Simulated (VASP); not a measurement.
# SrO in VASP: relaxation of the atoms with PBEsol

Aim: the relaxation of the atoms of SrO with PBEsol.

Everything below comes from runs of VASP 6.6.1. Logs are shortened: lines on timing, memory, paths and dates and some standing lists are left out, and cuts for length are marked.

**1. The structure**

The cell holds a slab with vacuum, 12 atoms: a = 3.629 Å, b = 3.629 Å, c = 26.831 Å, α = 90.00°, β = 90.00°, γ = 90.00°.

The cell was built by a generator and needn't be a form met in nature.

**2. Relaxation of the atoms, PBEsol**

INCAR reads:

```
SYSTEM = SrO
PREC = Accurate ; ENCUT = 520
EDIFF = 1E-6 ; ISMEAR = 0
SIGMA = 0.03 ; LREAL = .FALSE.
LASPH = .TRUE. ; NELM = 120
ALGO = Normal ; ISIF = 2
LWAVE = .FALSE. ; LCHARG = .FALSE.
LDIPOL = .TRUE. ; IDIPOL = 3
DIPOL = 0.5 0.5 0.500 ; GGA = PS
IBRION = 2 ; NSW = 90
EDIFFG = -0.01 ; KPAR = 4
```

KPOINTS reads:

```
regular mesh
0
G
  7 7 1
  0 0 0
```

POSCAR reads:

```
SrO
1.0
    3.6292397100      0.0000000000      0.0000000000
    0.0000000000      3.6292397100      0.0000000000
    0.0000000000      0.0000000000     26.8313000000
Sr O
6 6
Direct
    0.0000000000      0.0000000000      0.2608893300
    0.5000000000      0.5000000000      0.3565336000
    1.0000000000      1.0000000000      0.4521778700
    0.5000000000      0.5000000000      0.5478221300
    1.0000000000      1.0000000000      0.6434664000
    0.5000000000      0.5000000000      0.7391106700
    0.5000000000      0.5000000000      0.2608893300
    0.0000000000      1.0000000000      0.3565336000
    0.5000000000      0.5000000000      0.4521778700
    0.0000000000      1.0000000000      0.5478221300
    0.5000000000      0.5000000000      0.6434664000
    1.0000000000      1.0000000000      0.7391106700
```

Potentials or basis: VASP PAW PBE potentials, release 64 (Sr_sv, O).

On the command line:

```bash
$ cat potpaw_PBE.64/Sr_sv/POTCAR potpaw_PBE.64/O/POTCAR > POTCAR
$ mpirun -np 4 vasp_std > vasp.out
```

OUTCAR:

```text
SYSTEM = SrO
   PREC = Accurate
   ENCUT = 520
   EDIFF = 1E-6
   ISMEAR = 0
   LREAL = .FALSE.
   LASPH = .TRUE.
   NELM = 120
   ISIF = 2
   GGA = PS
   IBRION = 2
   NSW = 90
   EDIFFG = -0.01

 ion  position               nearest neighbor table
   1  0.000  0.000  0.261-   7 2.57   7 2.57   7 2.57   7 2.57   8 2.57   2 3.63   2 3.63   2 3.63
                             2 3.63
   2  0.500  0.500  0.357-   8 2.57   8 2.57   8 2.57   8 2.57   9 2.57   7 2.57   3 3.63   3 3.63
                             1 3.63   3 3.63   1 3.63   1 3.63   3 3.63   1 3.63
   3  0.000  0.000  0.452-  10 2.57   9 2.57   9 2.57   9 2.57   9 2.57   8 2.57   4 3.63   4 3.63
                             4 3.63   4 3.63   2 3.63   2 3.63   2 3.63   2 3.63
   4  0.500  0.500  0.548-   9 2.57  10 2.57  10 2.57  10 2.57  10 2.57  11 2.57   3 3.63   3 3.63
                             3 3.63   3 3.63   5 3.63   5 3.63   5 3.63   5 3.63
   5  0.000  0.000  0.643-  11 2.57  11 2.57  11 2.57  11 2.57  12 2.57  10 2.57   6 3.63   6 3.63
                             4 3.63   6 3.63   4 3.63   4 3.63   6 3.63   4 3.63
   6  0.500  0.500  0.739-  12 2.57  12 2.57  12 2.57  12 2.57  11 2.57   5 3.63   5 3.63   5 3.63
                             5 3.63
   7  0.500  0.500  0.261-   1 2.57   1 2.57   1 2.57   1 2.57   2 2.57
   8  0.000  0.000  0.357-   2 2.57   2 2.57   2 2.57   2 2.57   3 2.57   1 2.57
   9  0.500  0.500  0.452-   4 2.57   3 2.57   3 2.57   3 2.57   3 2.57   2 2.57
  10  0.000  0.000  0.548-   3 2.57   4 2.57   4 2.57   4 2.57   4 2.57   5 2.57
  11  0.500  0.500  0.643-   5 2.57   5 2.57   5 2.57   5 2.57   6 2.57   4 2.57
  12  0.000  0.000  0.739-   6 2.57   6 2.57   6 2.57   6 2.57   5 2.57

  LATTYP: Found a simple tetragonal cell.
 ALAT       =     3.6292397100
 C/A-ratio  =     7.3930911552

  Lattice vectors:

 A1 = (   3.6292397100,   0.0000000000,   0.0000000000)
 A2 = (   0.0000000000,   3.6292397100,   0.0000000000)
 A3 = (   0.0000000000,   0.0000000000,  26.8313000000)

Analysis of symmetry for initial positions (statically):
=====================================================================
 Subroutine PRICEL returns:
 Original cell was already a primitive cell.

 Routine SETGRP: Setting up the symmetry group for a
 simple tetragonal supercell.

 Subroutine GETGRP returns: Found 16 space group operations
 (whereof  8 operations were pure point group operations)
 out of a pool of 16 trial point group operations.

The static configuration has the point symmetry C_4v.
 The point group associated with its full space group is D_4h.

Analysis of symmetry for dynamics (positions and initial velocities):
=====================================================================
 Subroutine PRICEL returns:
 Original cell was already a primitive cell.

 Routine SETGRP: Setting up the symmetry group for a
 simple tetragonal supercell.

 Subroutine GETGRP returns: Found 16 space group operations
 (whereof  8 operations were pure point group operations)
 out of a pool of 16 trial point group operations.

The dynamic configuration has the point symmetry C_4v.
 The point group associated with its full space group is D_4h.

 Subroutine INISYM returns: Found 16 space group operations
 (whereof  8 operations are pure point group operations),
 and found     1 'primitive' translations

----------------------------------------------------------------------------------------

                                     Primitive cell

  volume of cell :     353.4053

  direct lattice vectors                    reciprocal lattice vectors
     3.629239710  0.000000000  0.000000000     0.275539804  0.000000000  0.000000000
     0.000000000  3.629239710  0.000000000     0.000000000  0.275539804  0.000000000
     0.000000000  0.000000000 26.831300000     0.000000000  0.000000000  0.037269905

  length of vectors
     3.629239710  3.629239710 26.831300000     0.275539804  0.275539804  0.037269905

  position of ions in fractional coordinates (direct lattice)
     0.000000000  0.000000000  0.260889330
     0.500000000  0.500000000  0.356533600
     0.000000000  0.000000000  0.452177870
[... 56 lines left out ...]
  0.428571  0.000000  0.000000      4.000000
  0.142857  0.142857  0.000000      4.000000
  0.285714  0.142857  0.000000      8.000000
  0.428571  0.142857  0.000000      8.000000
  0.285714  0.285714  0.000000      4.000000
  0.428571  0.285714  0.000000      8.000000
  0.428571  0.428571  0.000000      4.000000
   k-points           NKPTS =     10   k-points in BZ     NKDIM =     10   number of bands    NBANDS=     57
   number of dos      NEDOS =    301   number of ions     NIONS =     12
   total plane-waves  NPLWV = 156800
   dimension x,y,z NGX =    28 NGY =   28 NGZ =  200
   dimension x,y,z NGXF=    56 NGYF=   56 NGZF=  400
   ions per type =               6   6
   NGX,Y,Z   is equivalent  to a cutoff of  12.83, 12.83, 12.39 a.u.
   NGXF,Y,Z  is equivalent  to a cutoff of  25.65, 25.65, 24.78 a.u.
 SYSTEM =  SrO
   PREC   = accura    normal or accurate (medium, high low for compatibility)
   ISTART =      0    job   : 0-new  1-cont  2-samecut
   ICHARG =      2    charge: 1-file 2-atom 10-const
   ISPIN  =      1    spin polarized calculation?
   LNONCOLLINEAR =      F non collinear calculations
   LSORBIT =      F    spin-orbit coupling
   LASPH  =      T    aspherical Exc in radial PAW
   ENCUT  =  520.0 eV  38.22 Ry    6.18 a.u.   6.75  6.75 49.89*2*pi/ulx,y,z
   NELM   =    120;   NELMIN=  2; NELMDL= -5     # of ELM steps
   EDIFF  = 0.1E-05   stopping-criterion for ELM
   LREAL  =      F    real-space projection
   EDIFFG = -.1E-01   stopping-criterion for IOM
   NSW    =     90    number of steps for IOM
   IBRION =      2    ionic relax: 0-MD 1-quasi-New 2-CG
   NFREE  =      1    steps in history (QN), initial steepest desc. (CG)
   ISIF   =      2    stress and relaxation
   ISYM   =      2    0-nonsym 1-usesym 2-fastsym
   POTIM  = 0.5000    time-step for ionic-motion
   TEBEG  =    0.0;   TEEND  =   0.0 temperature during run
   PSTRESS=    0.0 pullay stress
   NELECT =      96.0000    total number of electrons
   NUPDOWN=      -1.0000    fix difference up-down
   EMIN   =  10.00;   EMAX   =-10.00  energy-range for DOS
   EFERMI =   0.00;   METHOD = LEGACY
   ISMEAR =     0;   SIGMA  =   0.03  broadening in eV -4-tet -1-fermi 0-gaus
   EFERMI_NEDOS =   21; number of points for ismear=-14 and -15
   IALGO  =     38    algorithm
   IMIX   =      4    mixing-type and parameters
     AMIX     =   0.40;   BMIX     =  1.00
     AMIX_MAG =   1.60;   BMIX_MAG =  1.00
  volume/ion in A,a.u.               =      29.45       198.74
  Fermi-wavevector in a.u.,A,eV,Ry     =   1.060248  2.003579 15.294668  1.124126
  Thomas-Fermi vector in A             =   2.195623
   LORBIT       =      0    0 simple, 1 ext, 2 COOP (PROOUT), +10 PAW based schemes
   GGA     = PS    functional components
   LHFCALC =     F    Hartree Fock is set to
   AEXX    =    0.0000 exact exchange contribution
   IVDW    =     0    specifies the selected vdW correction
   LEPSILON=     F    determine dielectric tensor
   LRPA    =     F    only Hartree local field effects (RPA)
 conjugate gradient relaxation of ions
 non-spin polarized calculation
 Gauss-broadening in eV      SIGMA  =   0.03
  energy-cutoff  :      520.00
  volume of cell :      353.41
 maximum number of plane-waves:      9579
 NGX is ok and might be reduce to    28
   NGX = 13   NGY = 13   NGZ = 99

--------------------------------------- Ionic step        1  -------------------------------------------

 number of electron      96.0000027 magnetization

 Free energy of the ion-electron system (eV)
  ---------------------------------------------------
  ext. energy  EPLUGINS =         0.00000000
  ---------------------------------------------------
  free energy    TOTEN  =       -74.85539354 eV

  energy without entropy =      -74.85539354  energy(sigma->0) =      -74.85539354

------------------------ aborting loop because EDIFF is reached ----------------------------------------

  FORCE on cell =-STRESS in cart. coord.  units (eV):
  Direction    XX          YY          ZZ          XY          YZ          ZX
  --------------------------------------------------------------------------------------
  -------------------------------------------------------------------------------------
  Total       -2.9877870     -2.9877870     -1.5210282      0.0000000      0.0000000      0.0000000
  in kB      -13.5452552    -13.5452552     -6.8956438      0.0000000      0.0000000      0.0000000
  external PRESSURE =     -11.3287181 kB  Pullay stress =       0.0000000 kB
[... 119 lines left out ...]
  FREE ENERGIE OF THE ION-ELECTRON SYSTEM (eV)
  ---------------------------------------------------
  free  energy   TOTEN  =       -74.8855946739 eV

  energy  without entropy=      -74.8855946739  energy(sigma->0) =      -74.88559467

 dipolmoment           0.000000      0.000000     -0.000000 electrons x Angstroem

[... ionic steps 4 to 16 ...]

--------------------------------------- Ionic step       17  -------------------------------------------

 number of electron      96.0000018 magnetization

------------------------ aborting loop because EDIFF is reached ----------------------------------------
[... 87 lines left out ...]
--------------------------------------- Ionic step       19  -------------------------------------------

 number of electron      96.0000016 magnetization

 dipolmoment           0.000000      0.000000      0.000000 electrons x Angstroem

 Free energy of the ion-electron system (eV)
  ---------------------------------------------------
  ext. energy  EPLUGINS =         0.00000000
  ---------------------------------------------------
  free energy    TOTEN  =       -74.89724037 eV

  energy without entropy =      -74.89724037  energy(sigma->0) =      -74.89724037

 E-fermi :  -0.3295     XC(G=0):  -6.3664

 val. band max:       -0.5760085728   @ k =   0.0000   0.0000   0.0000
 cond. band min:       2.0330780890   @ k =   0.0000   0.0000   0.0000
 fundamental gap:      2.6090866618
 Fermi energy:        -0.3294979658

 k-point     1 :       0.0000    0.0000    0.0000
  band No.  band energies     occupation
      1     -33.2746      2.00000
      2     -33.2745      2.00000
      3     -32.9884      2.00000
      4     -32.9008      2.00000
      5     -32.7407      2.00000
      6     -32.7356      2.00000
[... 589 lines left out ...]
     56       5.4877      0.00000
     57       5.8778      0.00000

------------------------ aborting loop because EDIFF is reached ----------------------------------------

 vacuum level on the upper side and lower side of the slab       (xc-potential included)        -0.008        -0.008

  FORCE on cell =-STRESS in cart. coord.  units (eV):
  Direction    XX          YY          ZZ          XY          YZ          ZX
  --------------------------------------------------------------------------------------
  -------------------------------------------------------------------------------------
  Total       -2.6174144     -2.6174144     -0.1594742      0.0000000     -0.0000000      0.0000000
  in kB      -11.8661559    -11.8661559     -0.7229831      0.0000000     -0.0000000      0.0000000
  external PRESSURE =      -8.1517650 kB  Pullay stress =       0.0000000 kB
[... 27 lines left out ...]
  FREE ENERGIE OF THE ION-ELECTRON SYSTEM (eV)
  ---------------------------------------------------
  free  energy   TOTEN  =       -74.8972403653 eV

  energy  without entropy=      -74.8972403653  energy(sigma->0) =      -74.89724037

 reached required accuracy - stopping structural energy minimisation

 vacuum level on the upper side and lower side of the slab         3.049         3.049
```

Run time: 12 min. Hardware: 4 MPI ranks of Intel Xeon Platinum 8488C (Sapphire Rapids), shared host; peak memory 0.49 GiB.

Results:

- Free energy: -74.8972 eV
- Energy gained by relaxing: 3.5 meV/atom
- Ionic steps: 19
- Largest force after relaxing: 0.007 eV/Å
- Band gap on the k mesh: 2.61 eV, direct

Forces on the atoms (eV/Å):
```
Sr   0.000  0.000  0.006
Sr   0.000  0.000  0.003
Sr   0.000  0.000  0.006
Sr   0.000  0.000 -0.006
Sr   0.000  0.000 -0.003
Sr   0.000  0.000 -0.006
O    0.000  0.000 -0.002
O    0.000  0.000 -0.007
O    0.000  0.000 -0.002
O    0.000  0.000  0.002
O    0.000  0.000  0.007
O    0.000  0.000  0.002
```

Step by step:
| step | energy change (eV) | largest force (eV/Å) | pressure (GPa) |
| --- | --- | --- | --- |
| 1 | 0.0000 | 0.4137 | -1.13 |
| 2 | -0.0189 | 0.2625 | -1.12 |
| 3 | -0.0302 | 0.2395 | -1.08 |
| 4 | -0.0312 | 0.1968 | -1.10 |
| 5 | -0.0385 | 0.1154 | -1.03 |
| 6 | -0.0399 | 0.0691 | -0.99 |
| 7 | -0.0408 | 0.0224 | -0.94 |
| 8 | -0.0408 | 0.0215 | -0.94 |
| 9 | -0.0409 | 0.0167 | -0.93 |
| 10 | -0.0412 | 0.0271 | -0.91 |
| 11 | -0.0410 | 0.0512 | -0.86 |
| 12 | -0.0412 | 0.0327 | -0.89 |
| 13 | -0.0413 | 0.0279 | -0.89 |
| 14 | -0.0415 | 0.0199 | -0.88 |
| 15 | -0.0416 | 0.0248 | -0.85 |
| 16 | -0.0416 | 0.0217 | -0.85 |
| 17 | -0.0417 | 0.0132 | -0.84 |
| 18 | -0.0418 | 0.0177 | -0.83 |
| 19 | -0.0418 | 0.0070 | -0.82 |

Final structure:
```yaml
crystal:
  lattice:
    - [3.62924, 0.00000, 0.00000]
    - [0.00000, 3.62924, 0.00000]
    - [0.00000, 0.00000, 26.83130]
  atoms:
    - { symbol: Sr, position: [0.00000, 0.00000, 0.26186] }
    - { symbol: Sr, position: [0.50000, 0.50000, 0.35636] }
    - { symbol: Sr, position: [0.00000, 0.00000, 0.45208] }
    - { symbol: Sr, position: [0.50000, 0.50000, 0.54792] }
    - { symbol: Sr, position: [0.00000, 0.00000, 0.64364] }
    - { symbol: Sr, position: [0.50000, 0.50000, 0.73814] }
    - { symbol: O, position: [0.50000, 0.50000, 0.26414] }
    - { symbol: O, position: [0.00000, 0.00000, 0.35530] }
    - { symbol: O, position: [0.50000, 0.50000, 0.45262] }
    - { symbol: O, position: [0.00000, 0.00000, 0.54738] }
    - { symbol: O, position: [0.50000, 0.50000, 0.64470] }
    - { symbol: O, position: [0.00000, 0.00000, 0.73586] }
```

Caveat: the PAW data sets were made with another functional, which shifts forces and pressure a little.
